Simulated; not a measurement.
# RbLaS2 (NaFeO2 type): equation of state

The task here is to estimate one member of a computed series from the others.

Program: an electronic-structure code. Level of theory: DFT PBE, scalar-relativistic, plane waves, PAW. These are calculated values, not measurements.

3 further runs of the same task are left out: 3 that didn't finish.

**The system as given**

Symmetry: R-3m, No. 166, trigonal system. The conventional cell has a = 4.328 Å, b = 4.328 Å, c = 23.049 Å, α = 90.00°, β = 90.00°, γ = 120.00°. Around Rb (site symmetry -3m) lie 6 S at 3.41 Å. Around La (site symmetry -3m) lie 6 S at 2.92 Å. Around S (site symmetry 3m) lie 3 La at 2.92 Å and 3 Rb at 3.41 Å.

Structure file:

```
Rb La S
1.0
     2.16401    1.24939    7.68287
    -2.16401    1.24939    7.68287
     0.00000   -2.49879    7.68287
Rb La S
1 1 2
Direct
  0.50000 0.50000 0.50000
  0.00000 0.00000 0.00000
  0.26751 0.26751 0.26751
  0.73249 0.73249 0.73249
```

An earlier run at PBE left this cell at 31.158 Å³/atom and -0.01 GPa (10×10×10 mesh).

Volume factors to run: 0.980, 1.020, 0.960, 1.040, 1.070, 1.100, 0.945.

Set-up of the first run:

File input.yaml:

```yaml
crystal:
  lattice:
    - [2.1494903963, 1.241008859, 7.6313006667]
    - [-2.1494903963, 1.241008859, 7.6313006667]
    - [0.0, -2.4820177179, 7.6313006667]
  atoms:
    - { symbol: Rb, position: [0.5, 0.5, 0.5] }
    - { symbol: La, position: [0.0, 0.0, 0.0] }
    - { symbol: S, position: [0.2675134785, 0.2675134785, 0.2675134785] }
    - { symbol: S, position: [0.7324865215, 0.7324865215, 0.7324865215] }
basis:
  ecutwfc: 420
  ecutrho_ratio: 4
kpoints:
  mp_grid: { grid: [10, 10, 10] }
hamiltonian:
  xc: pbe
scf:
  occupations: { method: gaussian, width: 0.05 }
output:
  forces: true
  stress: true
  eigenvalues: true
relax:
  f_tol: 0.01
  max_steps: 40
  cell: { stress_tol: 0.1, fix: [volume] }
```

The run is started by

```
$ dft run input.yaml --threads 2 --pin off --max-ram 2662MiB --backend cpu --events-out ev --progress --plain --runs-dir out
```

Steps of the session up to this table: At 0.980 of the relaxed volume; At 1.020 of the relaxed volume; Volume × 0.960; At 1.040 of the relaxed volume; Scaling the volume by 1.070; Volume × 1.100; Scaling the volume by 0.945.

One table of the session follows, with a row left open; its other results are not shown here.

It belongs to the step «The fit». 

| volume (Å³/atom) | energy (meV/atom) | pressure (GPa) | gap (eV) |
| --- | --- | --- | --- |
| 29.445 | 11.83 | 2.35 | 2.59 |
| 29.912 | 6.05 | 1.63 | 2.62 |
| 30.535 | 1.44 | 0.76 | 2.65 |
| 31.158 | 0.00 | -0.01 | 2.68 |
| 31.781 | ? | ? | ? |
| 32.405 | 5.32 | -1.31 | 2.72 |
| 33.339 | 15.34 | -2.11 | 2.75 |
| 34.274 | 29.64 | -2.78 | 2.77 |

Estimate the missing values for volume (Å³/atom) = 31.781.

Worked estimate for «energy (meV/atom)». A straight line through the neighbours (31.158, 0.00) and (32.405, 5.32) gives 0.00 + (5.32 − 0.00) × (31.781 − 31.158) / (32.405 − 31.158) = 2.66; a parabola fitted to 4 rows on both sides gives 1.45.

The run gave: energy (meV/atom): 1.40; pressure (GPa): -0.70; gap (eV): 2.70. In «energy (meV/atom)» the line misses by +1.26 and the parabola by +0.05.

Wall time of the runs with 4 atoms in the input, where recorded: PBE fixed-volume relaxation (7 runs), 37 to 49 s each; PBE single point, 55 s. They ran on 2 threads of Arm Neoverse V1. Each time covers all that its run computed. The hosts were shared, so the times are rough. The program was a development build.
